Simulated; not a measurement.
The elements of this relaxed trial crystal are hidden behind letters.

```
lattice vectors (Å)
  -2.4425    2.4425    2.8596
   2.4425   -2.4425    2.8596
   2.4425    2.4425   -2.8596
fractional positions
X 0.7500 0.2500 0.5000
X 0.2500 0.7500 0.5000
Z 0.5000 0.5000 0.0000
```

The calculation used an electronic-structure code, DFT PBE, scalar-relativistic, plane waves, PAW. Settings of the last relaxation (3-atom cell): 420 eV, 14×14×14 k points, Gaussian smearing of 0.10 eV, no spin polarisation.

* Space group: I4/mmm (No. 139)
* Conventional cell: a = 4.885 Å, c = 5.719 Å
* Volume per atom: 22.75 Å³
* Density: 5.22 g/cm³
* Formation energy: +0.07 eV/atom
* Gap on the 14×14×14 mesh of the 3-atom cell: 0 eV (a metal)

Energies are uncorrected and count from the elements' standard states at the same level.

Question: X is a p-block element of period 4 and Z is a p-block element of period 4. Which elements are they?

Answer: X = Ga, Z = As, so the formula is Ga2As. Density times volume gives a mean mass of 5.22 × 22.75/1.6605 = 71.5 u per atom, and this set has 71.5 u. Ga is surrounded by 4 As at 2.83 Å, 2 Ga at 2.86 Å and 4 Ga at 3.45 Å; As has 8 Ga at 2.83 Å. Other sets within the hints have nearly the same mass, so mass alone doesn't settle it; this one was computed.

An odd number of electrons in the primitive cell allows no gap without spin; a larger cell or a magnetic state could open one. The cell is a metal run without spin; a magnetic state may lie lower. Symmetry constrained the relaxation, so the result can be a saddle point. Another cell of Ga2As relaxed alike, in C2/m, lies 99 meV/atom lower, so this cell isn't the stable form at this level.

Wall-clock times, where recorded: PBE single point (3 atoms), 1.1 s; PBE cell relaxation (3 runs, 3 to 6 atoms), 8.2 s to 2.6 min each. They ran on one thread of AMD EPYC 9R45 (Zen 5). Launch command: `dft run input.yaml --threads 1 --pin off --max-ram 2560MiB --backend cpu --events-out ev --progress --plain --runs-dir out`. Each time covers all that its run computed. The hosts were shared, and the program was a development build.
